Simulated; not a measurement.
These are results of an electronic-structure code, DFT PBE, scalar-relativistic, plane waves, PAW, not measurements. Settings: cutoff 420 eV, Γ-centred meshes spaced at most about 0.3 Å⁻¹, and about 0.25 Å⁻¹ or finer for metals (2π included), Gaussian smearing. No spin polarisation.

All energies are static (0 K, no zero-point motion).

Question: Order these relaxed structures of Mg₂Ti₂O₃ by energy, lowest first, with the energy over the lowest of them.
A. Space group P-3m1 (No. 164), trigonal, a = 2.953 Å, c = 10.154 Å. Mg has 6 O at 2.14–2.15 Å, 9 Mg at 2.95–3.12 Å and 3 Ti at 3.17 Å; around Ti lie 3 O at 2.20 Å, 3 Ti at 2.77 Å, 6 Ti at 2.95 Å and 3 Mg at 3.17 Å; O on a site of symmetry 3m is surrounded by 3 Mg at 2.14 Å and 3 Ti at 2.20 Å; O on a site of symmetry -3m has 6 Mg at 2.15 Å.
B. Space group R-3m (No. 166), trigonal, a = 2.943 Å, c = 30.089 Å. Mg is surrounded by 6 O at 2.09–2.10 Å, 9 Mg at 2.94–3.00 Å and 3 Ti at 3.14 Å; around Ti lie 3 O at 2.22 Å, 9 Ti at 2.84–2.94 Å and 3 Mg at 3.14 Å; around O on a site of symmetry 3m lie 3 Mg at 2.09 Å and 3 Ti at 2.22 Å; O on a site of symmetry -3m has 6 Mg at 2.10 Å.
C. Space group P4/mmm (No. 123), tetragonal, a = 4.256 Å, c = 4.273 Å. Mg on its first site is surrounded by 6 O at 2.13–2.14 Å, 4 Mg at 3.01 Å and 8 Ti at 3.02 Å; around Mg on its second site lie 4 O at 2.13 Å, 4 Mg at 3.01 Å and 8 Ti at 3.02 Å; Ti has 4 O at 2.13–2.14 Å, 4 Ti at 3.01 Å and 8 Mg at 3.02 Å; around O on a site of symmetry mmm lie 4 Mg at 2.13 Å and 2 Ti at 2.14 Å; 1 more site not described.

Answer: B (0 meV/atom), A (87 meV/atom), C (240 meV/atom). Counting O atoms around Mg and Ti (those within 1.25 times the shortest such distance or 1.15 times the sum of covalent radii, 1.27 where that leaves under three; a slash parts the counts of unlike sites): B has Mg 6, Ti 3; A has Mg 6, Ti 3; C has Mg 4/6, Ti 4. All come from invented guesses.

A magnetic state wasn't ruled out in cells without spin, among them R-3m, P-3m1, P4/mmm. Cells relaxed within their symmetry can be saddle points. Some structure types and database cells were kept out of the candidates from the start, so a known form may be missing.
